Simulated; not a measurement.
Theory: DFT PBE, scalar-relativistic, plane waves, PAW. Settings: cutoff 420 eV, Γ-centred meshes spaced at most about 0.3 Å⁻¹, and about 0.25 Å⁻¹ or finer for metals (2π included), Gaussian smearing. No spin polarisation.

Each guess is relaxed in cell and atoms at zero pressure, on a coarse mesh first where it starts far from rest and then on a converged one. The steps can't lower the symmetry of the start, but it can rise. Energies are static (0 K, no zero-point motion).

Two unrelaxed guesses for AlGa3Sb2:

A.

```cif
data_structure
_symmetry_space_group_name_H-M 'P-3m1'
_symmetry_Int_Tables_number 164
_cell_length_a 5.4434
_cell_length_b 5.4434
_cell_length_c 5.8790
_cell_angle_alpha 90.000
_cell_angle_beta 90.000
_cell_angle_gamma 120.000
_cell_volume 150.86
loop_
_atom_site_label
_atom_site_type_symbol
_atom_site_symmetry_multiplicity
_atom_site_Wyckoff_symbol
_atom_site_fract_x
_atom_site_fract_y
_atom_site_fract_z
_atom_site_occupancy
Al1 Al 1 b 0.00000 0.00000 0.50000 1
Ga1 Ga 3 e 0.50000 0.50000 0.00000 1
Sb1 Sb 2 d 0.66667 0.33333 0.80115 1
```

B.

```cif
data_structure
_symmetry_space_group_name_H-M 'R-3m:H'
_symmetry_Int_Tables_number 166
_cell_length_a 5.8723
_cell_length_b 5.8723
_cell_length_c 12.4334
_cell_angle_alpha 90.000
_cell_angle_beta 90.000
_cell_angle_gamma 120.000
_cell_volume 371.31
loop_
_atom_site_label
_atom_site_type_symbol
_atom_site_symmetry_multiplicity
_atom_site_Wyckoff_symbol
_atom_site_fract_x
_atom_site_fract_y
_atom_site_fract_z
_atom_site_occupancy
Al1 Al 3 a 0.00000 0.00000 0.00000 1
Ga1 Ga 9 d 0.16667 0.33333 0.83333 1
Sb1 Sb 6 c 0.33333 0.66667 0.29564 1
```

Question: Do they relax into the same structure? If not, which is lower?

Answer: No. B ends lower, by 108 meV/atom. A: P-3m1 at 25.1 Å³/atom → P6/mmm at 24.6 Å³/atom; B: R-3m at 20.6 Å³/atom → R-3m at 22.0 Å³/atom. Counting Sb atoms around Al and Ga (those within 1.25 times the shortest such distance or 1.15 times the sum of covalent radii, 1.27 where that leaves under three; the shortest distance is added where it exceeds 1.18 times the sum of covalent radii), the end of A has Al 6 from 3.2 Å, Ga 4 from 3.2 Å and the end of B has Al 6 from 3.5 Å, Ga 6 from 3.2 Å. End of A. Conventional cell: a = 5.544 Å, c = 5.542 Å. Al has 6 Sb at 3.20 Å and 12 Ga at 3.92 Å; around Ga lie 4 Ga at 2.77 Å and 4 Sb at 3.20 Å; Sb has 6 Ga at 3.20 Å, 3 Sb at 3.20 Å and 3 Al at 3.20 Å. End of B. Conventional cell: a = 5.967 Å, c = 12.816 Å. Al is surrounded by 6 Ga at 2.74 Å and 6 Sb at 3.49 Å; around Ga lie 2 Al at 2.74 Å, 4 Ga at 2.98 Å, 2 Sb at 3.18 Å and 4 Sb at 3.39 Å; around Sb lie 3 Ga at 3.18 Å, 1 Sb at 3.20 Å, 6 Ga at 3.39 Å, 3 Al at 3.49 Å and 3 Sb at 3.61 Å.

Ends held by symmetry can be saddle points. Neither end is the lowest form computed: that has space group P3m1 (No. 156) and lies 119 meV/atom below the better end. Even the lowest of the cells shown lies +0.16 eV/atom against the elements. Spin–orbit coupling, which can matter for Sb, is left out. Some structure types and database cells were kept out of the candidates from the start, so a known form may be missing.
